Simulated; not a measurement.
Mg started on a B site next to Mg started on a B site in zincblende BP, 64 atoms, charge 0

All numbers come from an electronic-structure code (PAW, plane waves, no spin–orbit coupling) at the single k point (¼, ¼, ¼) without its symmetry partners. The atoms were relaxed with PBEsol in a fixed cell; other functionals are single points on those atoms unless said otherwise. The valence top and gap of the host come from its small cell on a dense mesh, with the band extrema sought between the mesh points, lined up by the mean potential, PBEsol gap 1.11 eV, r²SCAN gap 1.39 eV.

Cell: a = 9.040 Å, b = 9.040 Å, c = 9.040 Å, α = 90.00°, β = 90.00°, γ = 90.00°.

Nearest atoms after relaxation, from the placed atom (for vacancies from the middle of the vacant sites): P at 2.29 Å, P at 2.33 Å, P at 2.33 Å, P at 2.33 Å, B at 2.86 Å, B at 2.86 Å, B at 3.22 Å, B at 3.22 Å.

Chemical potentials μ are those of reference phases of the elements at zero temperature by the same functional (the usual solids, diamond for C, grey Sn, and the molecules H2, N2, O2, F2, Cl2, Br2 and S8).

```
functional  E(defect) − E(host) − Σ nμ + q·E_VBM (eV)  monopole (eV)  alignment (eV)  formation energy at E_F = VBM (eV)  moment (μB)             wall time, shared host
    PBEsol                                       8.12           0.00            0.00                                8.12          0.0  10 s on NVIDIA GB200 (relaxation)
```

(1) Estimate the formation energy and moment that r²SCAN gives on these atoms.

r²SCAN one-electron levels near the gap (the ten most localised at most), from the host's valence top:

| level (eV) | spin | filling | atoms sharing it | element of the atom with most weight |
| --- | --- | --- | --- | --- |
| 0.04 | up | 1.00 | 20.1 | spread |
| 0.04 | down | 1.00 | 20.1 | spread |
| 0.09 | up | 1.00 | 22.4 | spread |
| 0.09 | down | 1.00 | 22.4 | spread |
| 0.50 | up | 1.00 | 28.6 | spread |
| 0.50 | down | 1.00 | 28.6 | spread |
| 1.18 | up | 0.00 | 13.6 | P |
| 1.18 | down | 0.00 | 13.6 | P |

All elements are taken at their own reference at once; growth conditions shift these energies, within the limits that competing phases set.

One k point and a cell of this size can leave errors of several tenths of an eV in such numbers.

## Answers

(1) 8.86 eV at E_F = VBM, moment 0.0 μB.
